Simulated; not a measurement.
## CuNi (P4/mmm) at 3 levels of theory

One geometry, relaxed with PBE; plane waves with PAW potentials, scalar-relativistic. Collinear spin in the rows r2SCAN; the others have none, so their zero moments are imposed. Gaps are the least over mesh and band path; pressure is positive in compression.

```xyz
2
Lattice="2.5065 0.0000 0.0000 0.0000 2.5065 0.0000 0.0000 0.0000 3.6093" Properties=species:S:1:pos:R:3 pbc="T T T"
Cu    1.2532    1.2532    1.8046
Ni    0.0000    0.0000    0.0000
```

```csv
level,cutoff (eV),k mesh,gap (eV),pressure (GPa),largest moment (μB)
PBE,420,22×22×16,0,0.0,0.00
r2SCAN,500,22×22×16,0,-6.9,0.40
PBEsol,420,22×22×16,0,-9.0,0.00
```

The state reached may not be the lowest one. Spin polarisation was left out for CuNi (a zero moment there is imposed), and a magnetic state may lie lower.

The structure comes from a generated guess; another structure or a mixture of phases may lie lower.

Cost: 4 of the runs behind this (inputs of 2 atoms) took 55 s to 8.7 min of wall time each, on one thread of Intel Xeon at 2.7 GHz. The hosts were shared, so the times are rough. The program was a development build.
